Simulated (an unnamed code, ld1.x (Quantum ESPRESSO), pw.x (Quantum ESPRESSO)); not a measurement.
zirconium (Zr): does the TM potential hold in the solid?

ld1.x (Quantum ESPRESSO) 7.5 input, shortened:

```
&input
   title='Zr', zed=40., rel=1, dft='PW', iswitch=3,
   config='[Kr] 4d2 5s2 5p0'
 /
 &inputp
   pseudotype=2, tm=.true., lloc=-1, rcloc=1.30,
   nlcc=.true., new_core_ps=.true.
 /
3
5S  1  0   2.00   0.00  2.80  2.80  0.0
5P  2  1   0.00   0.00  1.45  1.45  0.0
4D  3  2   2.00   0.00  2.55  2.55  0.0
 &test
   configts(1)='4d2 5s2 5p0'
 /
```

Atomic tests: cutoffs needed: 25 Ry and 30 Ry (the cutoffs (Ry, on a coarse ladder) from which the occupation-weighted sum of valence levels, in a spherical-Bessel basis at the reference potential, stays within 10 and 1 mRy of its value at 400 Ry); ghost test: ghost states, extra bound levels that the all-electron valence spectrum of the same l lacks: s at -157.1 eV, p at -32.8 eV; a true bound ghost makes a file unfit for plane-wave use (spherical-Bessel basis up to 400 Ry, 20 bohr box); configuration tests: 2 of 9 tests not solved or not reliable.

Crystal test: fcc Zr in pw.x 7.5, no spin, 13³ k-points, Fermi–Dirac smearing 0.01 Ry, cutoffs 50/200 Ry. The reference is all-electron LAPW (unnamed code) with the same functional, mesh and smearing; V0 and B0 come from Birch–Murnaghan fits to the pressures at five volumes. Errors are pseudo minus all-electron; Δ is the rms difference of the E(V) curves that follow from these fits, minima aligned, over ±6 % about the mean V0. Mesh and smearing are coarse, so the numbers serve the comparison and aren't converged zero-temperature values; the lattice is a test structure that the element need not adopt.

```
V (Å³/atom)  P all-electron (GPa)  P pseudo (GPa)
     20.529                  5.71          -49.93
     21.069                  2.78          -47.57
     21.609                  0.14          -45.37
     22.149                 -2.23          -43.32
     22.689                 -4.36          -41.38
```

All-electron: a0 = 4.424 Å (V0 = 21.64 Å³/atom), B0 = 99.5 GPa.

Pseudopotential: mean pressure error (GPa): -45.92. The pressure does not cross zero within the volumes sampled, so no fit is given. This is a poor potential for the solid. The pseudo pressure rises with volume over the whole range, a mechanical instability. Note: ghost states, extra bound levels that the all-electron valence spectrum of the same l lacks: s at -157.1 eV, p at -32.8 eV. A true bound ghost makes a file unfit for plane-wave use. Atomic configuration tests: 2 of 9 tests not solved or not reliable.

Question: At the middle volume, how do free energy and pressure move when the wave cutoff is lowered (ecutrho kept at four times it)?

Answer:

```tsv
cutoff (Ry)	shift of F (meV/atom)	shift of P (GPa)
22	+13401.8	-194.14
30	+4199.1	-88.89
40	+744.5	-21.97
```

The run at the middle volume (84 k-points, 10 iterations) took about 12 s on one core of a shared host (Neoverse-V1, 32 threads, 247 GiB, load 26).
